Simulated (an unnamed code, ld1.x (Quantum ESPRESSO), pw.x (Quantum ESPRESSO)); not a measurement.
# From atom to crystal: PAW potential for indium

- Element: In (Z = 49)
- Generator: ld1.x (Quantum ESPRESSO) 7.5
- Type: PAW
- Functional: PBE
- Relativity: scalar-relativistic
- Frozen core: [Kr]
- Valence charge: 13
- Reference configuration: 4d10 5s2 5p1
- Partial waves: 5s (bound): rcut 1.75, rcutus 2.05 bohr; 5s channel at 0.6 Ry: rcut 1.75, rcutus 2.05 bohr; 5p (bound): rcut 2.95, rcutus 3.40 bohr; 5p channel at 1.9 Ry: rcut 2.95, rcutus 3.40 bohr; 4d (bound): rcut 1.45, rcutus 1.70 bohr; 4d channel at -0.45 Ry: rcut 1.45, rcutus 1.70 bohr
- Local potential: all-electron potential smoothed inside 2.05 bohr (lloc = -1)
- Core correction: Bessel-smoothed model core, default radius (core density twice the valence density)
- Augmentation charge: BG, radius 1.50 bohr

Crystal test: fcc In in pw.x 7.5, no spin, 12³ k-points, Fermi–Dirac smearing 0.01 Ry, cutoffs 85/680 Ry. The lattice is a test structure that the element need not adopt, and mesh and smearing are coarse.

pw.x input:

```
&control
  calculation='scf', prefix='x', pseudo_dir='./', outdir='./tmp', tstress=.true., disk_io='none'
/
&system
  ibrav=0, nat=1, ntyp=1, ecutwfc=85, ecutrho=680, nbnd=14,
  occupations='smearing', smearing='fd', degauss=0.01
/
&electrons
  conv_thr=1e-09, mixing_beta=0.4, electron_maxstep=70
/
ATOMIC_SPECIES
In 1.0 In.UPF
CELL_PARAMETERS angstrom
  0.00000000 2.40306322 2.40306322
  2.40306322 0.00000000 2.40306322
  2.40306322 2.40306322 0.00000000
ATOMIC_POSITIONS crystal
In 0.0000 0.0000 0.0000
K_POINTS automatic
12 12 12 0 0 0
```

```bash
pw.x < In.scf.in > In.scf.out
```

Problem. How does the run end?

Solution. Failed: no self-consistency to 1e-9 Ry within 70 iterations. The largest radius (3.40 bohr) exceeds half the bond length (3.21 bohr), so the spheres overlap, which is one possible source of error among others. The log shows:

```
     scf convergence threshold =      1.0E-09
     Exchange-correlation= SLA  PW   PBX  PBC
     number of k points=    72  Fermi-Dirac smearing, width (Ry)=  0.0100
     iteration #  1     ecut=    85.00 Ry     beta= 0.40
     negative rho (up, down):  8.886E-03 0.000E+00
     total energy              =    -412.00439702 Ry
     estimated scf accuracy    <       0.16844607 Ry
     iteration #  2     ecut=    85.00 Ry     beta= 0.40
     negative rho (up, down):  1.447E+01 0.000E+00
     total energy              =    -426.39118788 Ry
     estimated scf accuracy    <      59.17445664 Ry
     iteration #  3     ecut=    85.00 Ry     beta= 0.40
     negative rho (up, down):  2.567E+01 0.000E+00
     total energy              =    -429.05682037 Ry
     estimated scf accuracy    <      62.91412382 Ry
     iteration #  4     ecut=    85.00 Ry     beta= 0.40
     negative rho (up, down):  3.278E+01 0.000E+00
     total energy              =    -427.35789556 Ry
     estimated scf accuracy    <      66.39408015 Ry
     [... 62 iterations left out ...]
     iteration # 67     ecut=    85.00 Ry     beta= 0.40
     negative rho (up, down):  3.953E+01 0.000E+00
     total energy              =    -428.07581824 Ry
     estimated scf accuracy    <      57.74122961 Ry
     iteration # 68     ecut=    85.00 Ry     beta= 0.40
     negative rho (up, down):  4.165E+01 0.000E+00
     total energy              =    -426.23047669 Ry
     estimated scf accuracy    <      53.77252725 Ry
     iteration # 69     ecut=    85.00 Ry     beta= 0.40
     negative rho (up, down):  2.875E+01 0.000E+00
     total energy              =    -401.41688998 Ry
     estimated scf accuracy    <      53.70110584 Ry
     iteration # 70     ecut=    85.00 Ry     beta= 0.40
     negative rho (up, down):  2.395E+01 0.000E+00
     total energy              =    -409.46105025 Ry
     estimated scf accuracy    <      24.00491494 Ry
     convergence NOT achieved after  70 iterations: stopping
     Message from routine punch:
     Nothing written, as per user request (disk_io='none')
```
